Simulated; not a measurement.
# NaSbSe2: a single-point run

Aim: a sound single-point run of NaSbSe2. The structure is shown as the input types it. The cell is built on a prototype (ordering on rocksalt) and needn't be the phase found in nature.

Program: an electronic-structure code. Level of theory: density functional or hybrid calculation with the settings of its input, plane waves (as first typed). These are calculated values, not measurements.

1 further run of the same task is left out (it didn't finish).

**1. The structure to begin with**

Symmetry: R-3m, No. 166, trigonal system. Conventional cell: a = 4.125 Å, b = 4.125 Å, c = 21.061 Å, α = 90.00°, β = 90.00°, γ = 120.00°. Na (site symmetry -3m) has 6 Se at 3.02 Å as nearest neighbours. Sb (site symmetry -3m) is surrounded by 6 Se at 2.90 Å. Se (site symmetry 3m) is surrounded by 3 Sb at 2.90 Å and 3 Na at 3.02 Å.

Structure file:

```
Na Sb Se
1.0
     2.06244    1.19075    7.02045
    -2.06244    1.19075    7.02045
     0.00000   -2.38150    7.02045
Na Sb Se
1 1 2
Direct
  0.00000 0.00000 0.00000
  0.50000 0.50000 0.50000
  0.24484 0.24484 0.24484
  0.75516 0.75516 0.75516
```

**2. Input and run**

input.yaml reads:

```yaml
crystal:
  lattice:
    - [2.0624359959, 1.1907479774, 7.0204517183]
    - [-2.0624359959, 1.1907479774, 7.0204517183]
    - [0.0, -2.3814959549, 7.0204517183]
  atoms:
    - { symbol: Na, position: [1.0, 0.0, 0.0] }
    - { symbol: Sb, position: [0.5, 0.5, 0.5] }
    - { symbol: Se, position: [0.2448446051, 0.2448446051, 0.2448446051] }
    - { symbol: Se, position: [0.7551553949, 0.7551553949, 0.7551553949] }
kpoints:
  mp_grid: { grid: [1, 1, 1] }
hamiltonian:
  xc: r2scan
scf:
  occupations: { method: fixed }
  n_extra_bands: 5
output:
  forces: true
  stress: true
  eigenvalues: true
```

The run is started by

```sh
$ dft run input.yaml --threads 4 --pin off --max-ram 3686MiB --backend cpu --events-out ev --progress --plain --runs-dir out
```

What happens when this is run?

This run ends as converged. It gives a pressure of 23 GPa, which is large; a structure far from rest gives such values too, whatever the setting.

In the input, kpoints.mp_grid.grid is [1, 1, 1]. One k-point can't sample the Brillouin zone of so small a cell.

Run again and compare: set kpoints.mp_grid.grid to [6, 6, 6].

Of two timed runs behind this (inputs of 4 atoms), the shorter took 2.6 s of wall time and the longer 12 s, on 4 threads (processor not recorded). Among them: r2SCAN single point, 12 s. The program was a development build.
